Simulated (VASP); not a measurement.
# Bi₂Te₃: binding between layers

Bi₂Te₃, R-3m (no. 166), 5 atoms in the cell. PBE with MBD-FI; PAW potentials Bi_d, Te (PBE set).

## Input

INCAR:
```
ALGO = Normal ; EDIFF = 1E-6
ENCUT = 520 ; GGA = PE
GGA_COMPAT = False ; ISIF = 2
ISMEAR = 0 ; IVDW = 263
KPAR = 4 ; LASPH = True
LCHARG = False ; LREAL = False
LWAVE = False ; NELM = 150
PREC = Accurate ; SIGMA = 0.02
```

KPOINTS:
```
k-points
0
Gamma
  5 5 5
```

POSCAR.step1:
```
Bi2Te3
1.0
    2.1930000000      1.2661291403      9.7156666667
   -2.1930000000      1.2661291403      9.7156666667
    0.0000000000     -2.5322582807      9.7156666667
Bi Te
2 3
Direct
    0.5969122040      0.5969122040      0.5969122040
    0.4030877960      0.4030877960      0.4030877960
    0.7962355820      0.7962355820      0.7962355820
    0.2037644180      0.2037644180      0.2037644180
    0.0000000000      0.0000000000      0.0000000000
```

POSCAR.step2:
```
Bi2Te3
1.0
    2.1930000000      1.2661291403      9.8656666667
   -2.1930000000      1.2661291403      9.8656666667
    0.0000000000     -2.5322582807      9.8656666667
Bi Te
2 3
Direct
    0.5979727680      0.5979727680      0.5979727680
    0.4020272320      0.4020272320      0.4020272320
    0.7942655840      0.7942655840      0.7942655840
    0.2057344160      0.2057344160      0.2057344160
    0.0000000000      0.0000000000      0.0000000000
```

POSCAR.step3:
```
Bi2Te3
1.0
    2.1930000000      1.2661291403     10.0156666667
   -2.1930000000      1.2661291403     10.0156666667
    0.0000000000     -2.5322582807     10.0156666667
Bi Te
2 3
Direct
    0.5990015640      0.5990015640      0.5990015640
    0.4009984360      0.4009984360      0.4009984360
    0.7923545940      0.7923545940      0.7923545940
    0.2076454060      0.2076454060      0.2076454060
    0.0000000000      0.0000000000      0.0000000000
```

POSCAR.step4:
```
Bi2Te3
1.0
    2.1930000000      1.2661291403     10.1656666667
   -2.1930000000      1.2661291403     10.1656666667
    0.0000000000     -2.5322582807     10.1656666667
Bi Te
2 3
Direct
    0.6000000000      0.6000000000      0.6000000000
    0.4000000000      0.4000000000      0.4000000000
    0.7905000000      0.7905000000      0.7905000000
    0.2095000000      0.2095000000      0.2095000000
    0.0000000000      0.0000000000      0.0000000000
```

POSCAR.step5:
```
Bi2Te3
1.0
    2.1930000000      1.2661291403     10.3156666667
   -2.1930000000      1.2661291403     10.3156666667
    0.0000000000     -2.5322582807     10.3156666667
Bi Te
2 3
Direct
    0.6009693990      0.6009693990      0.6009693990
    0.3990306010      0.3990306010      0.3990306010
    0.7886993410      0.7886993410      0.7886993410
    0.2113006590      0.2113006590      0.2113006590
    0.0000000000      0.0000000000      0.0000000000
```

POSCAR.step6:
```
Bi2Te3
1.0
    2.1930000000      1.2661291403     10.4656666667
   -2.1930000000      1.2661291403     10.4656666667
    0.0000000000     -2.5322582807     10.4656666667
Bi Te
2 3
Direct
    0.6019110110      0.6019110110      0.6019110110
    0.3980889890      0.3980889890      0.3980889890
    0.7869502980      0.7869502980      0.7869502980
    0.2130497020      0.2130497020      0.2130497020
    0.0000000000      0.0000000000      0.0000000000
```

POSCAR.step7:
```
Bi2Te3
1.0
    2.1930000000      1.2661291403     10.6656666667
   -2.1930000000      1.2661291403     10.6656666667
    0.0000000000     -2.5322582807     10.6656666667
Bi Te
2 3
Direct
    0.6031252930      0.6031252930      0.6031252930
    0.3968747070      0.3968747070      0.3968747070
    0.7846947680      0.7846947680      0.7846947680
    0.2153052320      0.2153052320      0.2153052320
    0.0000000000      0.0000000000      0.0000000000
```

POSCAR.step8:
```
Bi2Te3
1.0
    2.1930000000      1.2661291403     10.9656666667
   -2.1930000000      1.2661291403     10.9656666667
    0.0000000000     -2.5322582807     10.9656666667
Bi Te
2 3
Direct
    0.6048636650      0.6048636650      0.6048636650
    0.3951363350      0.3951363350      0.3951363350
    0.7814657420      0.7814657420      0.7814657420
    0.2185342580      0.2185342580      0.2185342580
    0.0000000000      0.0000000000      0.0000000000
```

POSCAR.step9:
```
Bi2Te3
1.0
    2.1930000000      1.2661291403     11.3656666667
   -2.1930000000      1.2661291403     11.3656666667
    0.0000000000     -2.5322582807     11.3656666667
Bi Te
2 3
Direct
    0.6070387420      0.6070387420      0.6070387420
    0.3929612580      0.3929612580      0.3929612580
    0.7774255360      0.7774255360      0.7774255360
    0.2225744640      0.2225744640      0.2225744640
    0.0000000000      0.0000000000      0.0000000000
```

POSCAR.step10:
```
Bi2Te3
1.0
    2.1930000000      1.2661291403     13.1656666667
   -2.1930000000      1.2661291403     13.1656666667
    0.0000000000     -2.5322582807     13.1656666667
Bi Te
2 3
Direct
    0.6151910270      0.6151910270      0.6151910270
    0.3848089730      0.3848089730      0.3848089730
    0.7622826670      0.7622826670      0.7622826670
    0.2377173330      0.2377173330      0.2377173330
    0.0000000000      0.0000000000      0.0000000000
```

POSCAR.step11:
```
Bi2Te3
1.0
    2.1930000000      1.2661291403     18.1656666667
   -2.1930000000      1.2661291403     18.1656666667
    0.0000000000     -2.5322582807     18.1656666667
Bi Te
2 3
Direct
    0.6293594140      0.6293594140      0.6293594140
    0.3706405860      0.3706405860      0.3706405860
    0.7359648880      0.7359648880      0.7359648880
    0.2640351120      0.2640351120      0.2640351120
    0.0000000000      0.0000000000      0.0000000000
```

Commands (each step's output is kept before the next begins):
```
cat potpaw_PBE.64/Bi_d/POTCAR potpaw_PBE.64/Te/POTCAR > POTCAR
cp POSCAR.step1 POSCAR
mpirun -np 4 vasp_std > vasp.out
rm WAVECAR CHG
cp POSCAR.step2 POSCAR
mpirun -np 4 vasp_std > vasp.out
rm WAVECAR CHG
cp POSCAR.step3 POSCAR
mpirun -np 4 vasp_std > vasp.out
rm WAVECAR CHG
cp POSCAR.step4 POSCAR
mpirun -np 4 vasp_std > vasp.out
rm WAVECAR CHG
cp POSCAR.step5 POSCAR
mpirun -np 4 vasp_std > vasp.out
rm WAVECAR CHG
cp POSCAR.step6 POSCAR
mpirun -np 4 vasp_std > vasp.out
rm WAVECAR CHG
cp POSCAR.step7 POSCAR
mpirun -np 4 vasp_std > vasp.out
rm WAVECAR CHG
cp POSCAR.step8 POSCAR
mpirun -np 4 vasp_std > vasp.out
rm WAVECAR CHG
cp POSCAR.step9 POSCAR
mpirun -np 4 vasp_std > vasp.out
rm WAVECAR CHG
cp POSCAR.step10 POSCAR
mpirun -np 4 vasp_std > vasp.out
rm WAVECAR CHG
cp POSCAR.step11 POSCAR
mpirun -np 4 vasp_std > vasp.out
```

## Result

- Binding energy, rigid layers (meV/Å²): 14
- Best gap between layers (Å): 2.8

Rigid layers pulled apart:

| Gap (Å) | Energy (meV/Å² a gap) | Dispersion term (eV/cell) |
|---|---|---|
| 2.16 | -5.81 | -1.4272 |
| 2.31 | -10.23 | -1.4060 |
| 2.46 | -12.75 | -1.3857 |
| 2.61 | -13.99 | -1.3667 |
| 2.76 | -14.36 | -1.3486 |
| 2.91 | -14.16 | -1.3312 |
| 3.11 | -13.38 | -1.3093 |
| 3.41 | -11.65 | -1.2786 |
| 3.81 | -9.12 | -1.2420 |
| 5.61 | -2.24 | -1.1489 |
| 10.61 | 0.00 | -1.1182 |

VASP 6.6.1 took 5468 s on 4 cores (Intel Xeon 6975P-C (Granite Rapids)), a shared host.
